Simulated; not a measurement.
Computed with an electronic-structure code, DFT PBE, scalar-relativistic, plane waves, PAW, and for the lanthanide a 4f-in-core norm-conserving potential. Settings: cutoff 660 eV, Γ-centred meshes spaced at most about 0.3 Å⁻¹, and about 0.25 Å⁻¹ or finer for metals (2π included), Gaussian smearing. No spin polarisation.

Temperature and zero-point effects are left out.

Two relaxed structures of Pr4Hg:

A.

```
CELL_PARAMETERS angstrom
4.80725 -5.29945 0.00000
4.80725 5.29945 0.00000
0.00000 0.00000 3.63718
ATOMIC_POSITIONS crystal
Pr 0.75645 0.24355 0.50000
Pr 0.24355 0.75645 0.50000
Pr 0.32088 0.32088 0.00000
Pr 0.67912 0.67912 0.00000
Hg 0.00000 0.00000 0.00000
```

B.

```
CELL_PARAMETERS angstrom
4.22759 -5.78915 0.00000
4.22759 5.78915 0.00000
0.00000 0.00000 3.78760
ATOMIC_POSITIONS crystal
Pr 0.76821 0.23179 0.50000
Pr 0.20463 0.20463 0.00000
Pr 0.79537 0.79537 0.00000
Pr 0.23179 0.76821 0.50000
Hg 0.50000 0.50000 0.50000
```

Problem. Which form is favoured at zero pressure, and by what margin per atom?

Solution. B is lower, by 33 meV/atom. A has space group Cmmm (No. 65), 37.1 Å³/atom and no gap on its mesh; B has space group Cmmm (No. 65), 37.1 Å³/atom and no gap. Counting all near atoms (those within 1.25 times the shortest distance at each site; a plus sign parts nearer from farther groups; a slash parts the counts of unlike sites), A has Pr 1+7/2+6, Hg 6+2 and B has Pr 1+6/2+7, Hg 6+2. Even the lower one lies +0.04 eV/atom against the reference forms of the elements (uncorrected), so neither is stable at this level. In A, Pr on a site of symmetry m2m has 2 Hg at 3.16 Å, 6 Pr at 3.64–3.70 Å and 4 Pr at 4.41 Å; Pr on a site of symmetry 2mm has 1 Hg at 3.09 Å, 7 Pr at 3.44–3.70 Å and 4 Pr at 4.41 Å; Hg is surrounded by 6 Pr at 3.09–3.16 Å and 2 Hg at 3.64 Å. In B, Pr on a site of symmetry m2m has 1 Hg at 3.11 Å, 6 Pr at 3.71–3.79 Å and 6 Pr at 4.25–4.41 Å; around Pr on a site of symmetry 2mm lie 2 Hg at 3.13 Å, 1 Pr at 3.46 Å, 6 Pr at 3.71–3.79 Å and 4 Pr at 4.41 Å; around Hg lie 6 Pr at 3.11–3.13 Å and 2 Hg at 3.79 Å. Both come from invented guesses. The lowest form computed isn't among them: it has space group P2_1/m (No. 11), 34.3 Å³/atom and lies 150 meV/atom below the best shown.

These runs have no spin–orbit coupling, which can matter for Hg. Cells relaxed within their symmetry can be saddle points. Some candidate types were left out of the draw beforehand, so a known form may be missing.

The lanthanide is trivalent by construction, without f bands, f moments or other valences.
